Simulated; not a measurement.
# SiAgI$_{2}$: settings compared

Launch command:

```bash
dft run input.yaml --threads 1 --pin off --max-ram 2560MiB --backend cpu --events-out ev --progress --plain --runs-dir out
```

input.yaml:

```yaml
crystal:
  lattice:
    - [3.327451, 0.0, 0.0]
    - [0.0, 4.319287, 0.0]
    - [0.0, 0.0, 7.332123]
  atoms:
    - { symbol: I, position: [0.5, 0.5, 0.779] }
    - { symbol: Si, position: [0.5, 0.0, 0.539] }
    - { symbol: Ag, position: [0.0, 0.5, 0.462] }
    - { symbol: I, position: [0.0, 0.0, 0.22] }
  symmetry: { tolerance: 0.0003 }
kpoints:
  mp_grid: { grid: [5, 4, 3], shift: [0, 0, 0] }
magnetization:
  spin_polarized: false
scf:
  occupations: { method: fermi_dirac }
hamiltonian:
  pseudopotentials: { kind: paw }
  xc: pbe
basis:
  ecutwfc: 420
output:
  forces: true
  stress: true
  eigenvalues: true
  write_density: true
  write_potential: true
  elf: true
  volumetric_format: npy
```

Origin of the cell: a known structure type with other elements, at an estimated volume, so it need not be a known compound.

The smearing width isn't typed, so it takes its default of 0.1 eV.

Output of this run (shortened):

```
Pseudopotentials: kind: paw
Pseudopotential: I, paw, valence charge 17, recommended cutoff 420 eV (normal), I.paw
Pseudopotential: Si, paw, valence charge 4, recommended cutoff 420 eV (normal), Si.paw
Pseudopotential: Ag, paw, valence charge 19, recommended cutoff 420 eV (normal), Ag.paw
Functional definition: PBE
  exchange = pbe_x(kappa = kappa, mu = beta*pi^2/3)
  correlation = pbe_c(beta = beta)
Crystal: 4 atoms, lattice volume = 105.379 Å³
Basis set: ecut = 420 eV, 2061 PW (Γ), exchange–correlation on 48×60×100 points (8 copies of the dense FFT grid, shifted against one another)
Bands: 35, of which v1, the nominal top of the filled ones, is band 29 counted from 1 (28 counted from 0)
Symmetry: 4 space group operations
Space group: Pmm2 (ITA 25), of the structure as read, at distance tolerance 1.4e-3 Å
[… 7 lines left out …]
Initial density: superposition of atomic densities (neutral atoms: chi_scale 0, normalization atom), corrected by the library's trained network
Functional: x = pbe(κ = 0.804, μ = 0.219515), c = pbe(β = 0.066725)
SCF iter   1: F=—  HF=-23249.604828 eV  Δρ=4.95e-3  dr2=8.73e-2
SCF iter   2: F=—  HF=-23249.595076 eV  Δρ=3.58e-3  dr2=2.43e-2  defer=5
SCF iter   3: F=—  HF=-23249.590029 eV  Δρ=1.44e-3  dr2=4.14e-3  defer=5
SCF iter   4: F=—  HF=-23249.589155 eV  Δρ=2.48e-4  dr2=2.85e-4  defer=5
SCF iter   5: F=—  HF=-23249.589115 eV  Δρ=8.84e-5  dr2=1.23e-5  defer=5
SCF iter   6: F=—  HF=-23249.589121 eV  Δρ=2.76e-5  dr2=9.31e-7  defer=5
SCF iter   7: F=-23249.589122 eV  HF=-23249.589122 eV  Δρ=9.67e-6  dr2=8.89e-8
SCF 1 converged in 7 iterations: F = -23249.589122 eV  dr2 = 8.89e-8
SCF converged after 7 iterations
Free energy (F): -23249.589122 eV
Harris-Foulkes:  -23249.589122 eV  (|F-HF|=2.16e-8)
Internal energy: -23249.530848 eV  (E = F + TS)
E sigma→0 (E₀):  -23249.559985 eV
Entropy (-TS):   -0.058274 eV (-14.569 meV/atom)
Fermi energy:    10.427783 eV
--- Per-component energies (eV) ---
  E_band       = -1033.231997
  E_kinetic    = 951.461716
  E_local      = -7662.473486  (includes V_loc(G=0)·N_el)
  E_nonlocal   = -74.635964
  E_hartree    = 3768.922269
  E_xc         = -498.954997
  E_vxc        = -542.348081  (∫ρ·V_xc dr)
  E_paw        = -14044.847142  (= ΣΔE_a)
  E_vpaw       = -1243.068871  (= ΣTr[D̂ρ^β])
  E_aug_tail   = 0.000263  (compensation charges beyond the density's cutoff)
  E_ewald      = -5689.003506
  E_smearing   = -0.058274  (= −TS)
  Σ components = -23249.589122   (vs F -23249.589122, Δ=0.00e0)
--- Forces (eV/Å), atoms counted from 1 ---
  atom   1  I      0.000000     0.000000     2.073492
  atom   2  Si     0.000000     0.000000     0.455055
  atom   3  Ag     0.000000     0.000000    -0.397551
  atom   4  I      0.000000     0.000000    -2.130958
  max |Σ_I F_I| component: 3.76e-5 eV/Å
--- Stress (GPa, compression-positive) ---
       17.220400       0.000000       0.000000
        0.000000       9.057805       0.000000
        0.000000       0.000000      13.639286
  P = ⅓ Tr σ = 13.3058 GPa (133.058 kbar)
```

The same input was run again with these changes:

1. `scf.occupations.method` fermi_dirac → gaussian; `scf.occupations.width` default → 0.025; `scf.convergence.dr2_threshold` default → 1.0e-08; `kpoints.mp_grid.grid` [5, 4, 3] → [6, 5, 4]
2. `hamiltonian.hubbard` default → { sites: [{ species: Ag, l: d, u_eff: 4.0 }], double_counting: amf }; `hamiltonian.xc` pbe → lda; `accuracy` default → medium
3. `accuracy` default → low
4. `scf.initial_density.chi_scale` default → 0.0; `basis.xc_grid` default → 1; `hamiltonian.xc` pbe → revpbe

```tsv
run	end	SCF iterations	P (GPa)	max force component (eV/Å)	moment (μB)	ΔE(σ→0) (meV/atom)
base	converged	7	13.31	2.131	–	0
1	converged	11	13.13	2.093	–	-4.23
2	converged	9	8.44	1.698	–	–
3	converged	7	13.31	2.131	–	0.00
4	converged	9	14.71	2.209	–	–
```

Energies are compared only where functional, datasets, charge and starting cell are the same.

Caveats of the base run: no moments, though an odd count or open d shells may carry them; no spin-orbit coupling, though heavy elements are present; the k mesh is coarse if the cell is a metal.

Run 4: forces of this functional can be a tenth off on datasets made under PBE.

Time of the base run: 8.2 s on 1 thread of Arm Neoverse V2 (shared host), peak memory 0.35 GiB, from the program's own first density.
